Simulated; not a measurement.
**Strain and the gap of CaSe (honeycomb monolayer)**

CaSe as a honeycomb monolayer, relaxed with r2SCAN in a plane-wave code. The sheet's in-plane cell has a = 4.767 Å, b = 4.767 Å (γ = 120.0°), and its outermost atoms lie 0.00 Å apart along the normal. Ca is surrounded by 3 Se at 2.75 Å; Se is surrounded by 3 Ca at 2.75 Å.

The axes x, y and z are those of this cell:
```yaml
crystal:
  lattice:
    - [4.76670, 0.00000, 0.00000]
    - [-2.38335, 4.12808, 0.00000]
    - [0.00000, 0.00000, 24.60000]
  atoms:
    - { symbol: Ca, position: [0.33333, 0.66667, 0.33333] }
    - { symbol: Se, position: [0.66667, 0.33333, 0.33334] }
```
Periodic in the plane only; c spans the vacuum.

Unstrained: The PBE gap is indirect, 3.005 eV (K to Γ), below the direct gap of 3.154 eV at Γ. r2SCAN gives an indirect gap of 3.593 eV, from K to Γ; the least direct gap is 3.747 eV at Γ. With HSE06 the valence top lies at K and the conduction bottom at Γ, 3.858 eV higher; the smallest vertical gap, at Γ, is 4.038 eV. Meshes: PBE 6×6×1, r2SCAN 6×6×1, HSE06 6×6×1. Strains are changes of length per length, and xy shears are angles. After each strain the atoms were relaxed again with r2SCAN within the symmetry that the strain leaves, so tilts or polar shifts that break it weren't tested; points keep the names that they have in the unstrained zone. The calculation is spin-unpolarised, and the structure need not be a phase that has been made.

Changes of the least gap in eV (an overlap counts as a negative gap):
```json
{"strain": "xy shear, engineering strain (angle) +2.0 %", "area change (%)": "0.0", "space group": "–", "PBE": "-0.003", "r2SCAN": "-0.003", "HSE06": "–", "energy rise, r2SCAN (meV/atom)": "0.3"}
{"strain": "uniaxial -5.0 % along x", "area change (%)": "-5.0", "space group": "–", "PBE": "+0.115", "r2SCAN": "+0.107", "HSE06": "+0.159", "energy rise, r2SCAN (meV/atom)": "22.0"}
{"strain": "uniaxial +4.0 % along y", "area change (%)": "+4.0", "space group": "–", "PBE": "-0.142", "r2SCAN": "-0.145", "HSE06": "-0.151", "energy rise, r2SCAN (meV/atom)": "14.8"}
{"strain": "in-plane biaxial -2.5 %", "area change (%)": "-4.9", "space group": "–", "PBE": "+0.159", "r2SCAN": "+0.160", "HSE06": "+0.170", "energy rise, r2SCAN (meV/atom)": "20.5"}
```

Xy shear, engineering strain (angle) +2.0 %. r2SCAN: the gap goes from 3.593 to 3.590 eV (-0.003 eV); the edges go from K → Γ to (1/3, 3/8, 0) → Γ. Stress change with r2SCAN, compression positive: xx -0.01, yy 0.00, xy -0.05 N/m.

Uniaxial -5.0 % along x, other directions held. HSE06: the gap goes from 3.858 to 4.017 eV (+0.159 eV). Stress change with r2SCAN, compression positive: xx +1.54, yy +1.39 N/m.

Uniaxial +4.0 % along y, other directions held. HSE06: the gap goes from 3.858 to 3.707 eV (-0.151 eV); the edges go from K → Γ to (0.396, 0.292, 0) → Γ. Stress change with r2SCAN, compression positive: xx -0.79, yy -1.12 N/m.

In-plane biaxial -2.5 %. HSE06: the gap goes from 3.858 to 4.028 eV (+0.170 eV). Stress change with r2SCAN, compression positive: xx +1.50, yy +1.50 N/m. For HSE06, dE_g/d ln A = -3.3 eV over this step.

The runs are scalar-relativistic, without spin-orbit coupling.

Where an edge lies off the special points, it is a point of the mesh or the k point where a search put PBE's edge or least direct gap, reused for the other functionals, whose own edges may lie a little apart.

Coordinates of k points refer to the reciprocal vectors of the primitive cell of the runs.

For some runs the program warns that the potential is rough where the density is thin, which bears on empty states near the vacuum.

Wall times with 2 atoms in the input: PBE single point (5 runs), 2.7 to 6.4 s each; r2SCAN single point (5 runs), 7.1 to 18 s each; HSE06 single point (4 runs), 2.5 to 4.3 min each. They ran on 4 threads of Arm Neoverse V1. Launch command: `dft run input.yaml --threads 4 --pin off --max-ram 5529MiB --backend cpu --events-out ev --progress --plain --runs-dir out`. Each time covers all that its run computed. The hosts were shared, so the times are rough. The program was a development build.
